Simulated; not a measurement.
Method: DFT PBE, scalar-relativistic, plane waves, PAW. Settings: cutoff 420 eV, Γ-centred meshes spaced at most about 0.3 Å⁻¹, and about 0.25 Å⁻¹ or finer for metals (2π included), Gaussian smearing. No spin polarisation.

Temperature and zero-point effects are left out.

Two relaxed structures of BRu4:

1. Space group I4/m (No. 87), tetragonal, a = 6.683 Å, c = 2.735 Å. B has 8 Ru at 2.30 Å; Ru is surrounded by 2 B at 2.30 Å and 10 Ru at 2.62–2.74 Å.

2. Space group C2/m (No. 12), monoclinic, a = 9.346 Å, b = 2.737 Å, c = 6.628 Å, β = 133.9°. B has 8 Ru at 2.24–2.37 Å and 2 B at 2.74 Å; Ru on its first site is surrounded by 2 B at 2.24 Å and 10 Ru at 2.62–2.74 Å; around Ru on its second site lie 2 B at 2.37 Å, 10 Ru at 2.62–2.74 Å and 1 Ru at 3.10 Å.

Task: Which would you expect to be lower, and how large is the difference?

Result: They are level within the accuracy (2 meV/atom apart, with cell 2 the lower in these runs). Cell 1 has space group I4/m (No. 87), 12.2 Å³/atom and no gap on its mesh; cell 2 has space group C2/m (No. 12), 12.2 Å³/atom and no gap. Origin: cell 1, invented; cell 2, invented, then shaken at random and relaxed again. The lowest form computed isn't among them: it has space group P6_3/mmc (No. 194), 12.4 Å³/atom and lies 30 meV/atom below the best shown.

For metals, differences of a few meV/atom aren't resolved. Cells relaxed within their symmetry can be saddle points. Some structure types and database cells were kept out of the candidates from the start, so a known form may be missing.
